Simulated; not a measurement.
A crystal relaxed with r2SCAN has space group Pmm2 (No. 25) and a = 4.432 Å, b = 8.864 Å, c = 6.265 Å.

| atom | site | x | y | z |
| --- | --- | --- | --- | --- |
| Al | 2g | 0.0000 | 0.7562 | 0.0000 |
| Sb | 2h | 0.5000 | 0.7608 | 0.2416 |
| Al | 1c | 0.5000 | 0.0000 | 0.4998 |
| Sb | 1a | 0.0000 | 0.0000 | 0.7435 |
| Xx | 1d | 0.5000 | 0.5000 | 0.4996 |
| Sb | 1b | 0.0000 | 0.5000 | 0.7740 |

r2SCAN gives an indirect gap of 1.24 eV, from Γ to Z; the least direct gap is 1.42 eV at Γ. PBE gives an indirect gap of 0.90 eV, from Γ to Z; the least direct gap is 0.91 eV at Γ. Least and direct gap differ so little that the kind isn't settled. A second conduction valley, at Γ, lies only 15 meV higher, so their order isn't settled. Meshes: r2SCAN 6×4×4, PBE 6×4×4.

Question: Which element is Xx?
A. B
B. Tl
C. In
D. Ga

Answer: C. Xx is In: an ordered 8-atom cell of Al3InSb4 on the zincblende lattice (Pmm2). Al has 4 Sb at 2.68–2.69 Å; Sb has 3 Al at 2.67–2.68 Å and 1 In at 2.82 Å; Al has 4 Sb at 2.67–2.69 Å; Sb has 4 Al at 2.69 Å; In has 4 Sb at 2.80–2.82 Å; Sb has 2 Al at 2.68 Å and 2 In at 2.80 Å.

No spin polarisation. The prototype was imposed, so other structures may be more stable.

No spin-orbit coupling is included; it can move band edges with weight on the heavy atoms by tenths of an eV.

Wall times with 8 atoms in the input: PBE band structure, 26 s; r2SCAN single point, 32 s; PBE relaxation, 80 s; r2SCAN relaxation, 1.7 min. They ran on 4 threads of Intel Xeon Platinum 8259CL (Skylake/Cascade Lake). The times give a sense of scale, and aren't a controlled comparison. The hosts were shared, so the times are rough. The program was a development build.
